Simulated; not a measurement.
An ordered 4-atom cell of Ga₂PN on the zincblende lattice (P-4m2), relaxed with r2SCAN, was run under altered settings. All numbers are computed, without spin polarisation but where a row says otherwise.

```yaml
crystal:
  lattice:
    - [3.53091, 0.00000, 0.00000]
    - [0.00000, 3.53091, 0.00000]
    - [0.00000, 0.00000, 4.95713]
  atoms:
    - { symbol: N, position: [0.00000, 0.00000, 0.00000] }
    - { symbol: Ga, position: [0.00000, 0.50000, 0.79278] }
    - { symbol: P, position: [0.50000, 0.50000, 0.50000] }
    - { symbol: Ga, position: [0.50000, 0.00000, 0.20722] }
```

The base run's other keys:
```yaml
kpoints:
  mp_grid: { grid: [4, 4, 2] }
hamiltonian:
  xc: hse06
scf:
  occupations: { method: fermi_dirac, width: 0.02 }
  n_extra_bands: 5
```

It takes 26 iterations with 1213 plane waves at 420 eV and 12 k points, and leaves a mean stress of +0.49 GPa. The gap over this mesh is 0.343 eV. It ran on 4 threads of Arm Neoverse N1 (shared host).

Outcomes, with energy and stress as changes against the base:
```tsv
setting	outcome	ΔF (meV/atom)	Δ mean stress (GPa)	gap on the mesh (eV)	iterations	wall time
PBE hybrid, exx coeff 0.75, omega 0.1 1/Å	converged	–	-6.2	3.108	37	25 s
hamiltonian.xc: pbe0	converged	–	-0.2	1.038	32	21 s
scf.occupations: gaussian 0.05	converged	0.0	0.0	0.343	25	18 s
```
A dash marks a value that wasn't obtained or can't be compared. Stress is positive in compression. The base took 19 s. The base's mesh is coarse for a hybrid, so its own values aren't converged.

- PBE hybrid, exx coeff 0.75, omega 0.1 1/Å. That is 75 % exact exchange, screened with ω = 0.1 1/Å, against HSE06's 25 % screened at 0.208 1/Å. The mean stress moves by -6.2 GPa and the gap on the mesh by +2.765 eV (to 3.108). Totals of different functionals aren't comparable. The program warns that on this mesh the truncation of the exchange isn't bounded, so part of the change can be an error of the mesh.
- hamiltonian.xc: pbe0. The mean stress moves by -0.2 GPa and the gap on the mesh by +0.695 eV (to 1.038). It's another functional on the same cell, so totals aren't comparable.

Within 1 meV an atom, 0.1 GPa and 0.005 eV of the base stay: scf.occupations: gaussian 0.05.

The stress of a hybrid is loosely converged in these runs.

The meshes of the hybrids are coarse, so their gaps aren't converged to the digits shown.
